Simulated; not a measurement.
## Is this TiBr2 structure stable?

The cell was found from a structure generator's guess, not taken from experiment.

All numbers below come from an electronic-structure code, DFT PBE, scalar-relativistic, plane waves, PAW. The final run on the 3-atom cell used 420 eV, a Γ-centred 12×12×4 mesh, 0.02 eV smearing and no spin polarisation.

```xyz
3
Lattice="3.4688 0.0000 0.0000 -1.7344 3.0041 0.0000 0.0000 0.0000 7.9179" Properties=species:S:1:pos:R:3 pbc="T T T"
Ti    1.7344    1.0014    0.0000
Br    0.0000    0.0000    6.2273
Br    0.0000    0.0000    1.6906
```

The zero of energy is the elements' standard structures at the same level; no fitted shifts are applied. The references include crystalline Br.

Question: These tests were run: energy against the elements; phonons on a 2×2×1 q mesh. What do they show?

Answer:

```json
{"test": "energy against the elements", "result": "−1.131 eV/atom"}
{"test": "phonons on a 2×2×1 q mesh", "result": "no imaginary mode on the mesh"}
```

It fails none of these tests. Whether a mixture of other phases lies lower isn't tested here.

Weakly bound directions are ill-defined at this level, which has no dispersion term. The reference form of Br is held partly by dispersion forces, which this level lacks. The run for the phonons used a 12×12×4 k mesh.

Wall-clock times, where recorded: PBE single point (3 atoms), 15 s; PBE cell relaxation (2 runs, 3 atoms), 32 s to 3.3 min each; PBE phonon run, 5.6 min. They ran on one thread of Arm Neoverse V2. This isn't a like-for-like benchmark. The hosts were shared with other jobs. The program was a development build.
